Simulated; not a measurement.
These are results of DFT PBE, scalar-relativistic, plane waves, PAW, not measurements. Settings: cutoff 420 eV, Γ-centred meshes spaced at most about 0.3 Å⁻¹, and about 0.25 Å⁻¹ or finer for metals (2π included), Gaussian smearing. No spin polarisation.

All energies are static (0 K, no zero-point motion).

Two relaxed structures of Si2NF2:

1.

Space group P-3m1 (No. 164). a = 3.210 Å, b = 3.210 Å, c = 7.899 Å, α = 90.00°, β = 90.00°, γ = 120.00°
```json
{"atom": "Si", "site": "2d", "symmetry": "3m.", "x": "0.6667", "y": "0.3333", "z": "0.8476"}
{"atom": "N", "site": "1a", "symmetry": "-3m.", "x": "0.0000", "y": "0.0000", "z": "0.0000"}
{"atom": "F", "site": "2d", "symmetry": "3m.", "x": "0.6667", "y": "0.3333", "z": "0.2899"}
```

2.

Space group I4/mmm (No. 139). a = 3.211 Å, b = 3.211 Å, c = 10.780 Å, α = 90.00°, β = 90.00°, γ = 90.00°
```
atom  site  symmetry       x       y       z
  Si    4e       4mm  0.5000  0.5000  0.1093
   N    2a     4/mmm  0.0000  0.0000  0.0000
   F    4d      -4m2  0.5000  0.0000  0.2500
```

Question: Which is lower in energy, and by how much?

Answer: Cell 1 is lower, by 0.50 eV/atom. Cell 1 has space group P-3m1 (No. 164), 14.1 Å³/atom and no gap on its mesh; cell 2 has space group I4/mmm (No. 139), 11.1 Å³/atom and no gap. The shortest distance is 2.15 Å (Si–F) in cell 1 and 2.21 Å (Si–F) in cell 2. Cell 2 holds Si–Si pairs (shortest 2.36 Å); in cell 1 the shortest Si–Si distance is 3.04 Å. In cell 1, Si has 3 F at 2.15 Å and 3 N at 2.21 Å; N is surrounded by 6 Si at 2.21 Å; around F lie 3 Si at 2.15 Å. In cell 2, Si has 4 F at 2.21 Å, 1 Si at 2.36 Å and 4 N at 2.56 Å; N has 8 Si at 2.56 Å (long against the sum of covalent radii); around F lie 4 Si at 2.21 Å and 4 F at 2.27 Å. Both come from invented guesses.

Weakly bound directions are ill-defined at this level, which has no dispersion term (P-3m1), and this can change margins and order among such cells. In P-3m1, I4/mmm an odd number of electrons in the primitive cell allows no gap without spin; a larger cell or a magnetic state could open one. A magnetic state wasn't ruled out in cells without spin, among them P-3m1, I4/mmm. Cells relaxed within their symmetry can be saddle points.
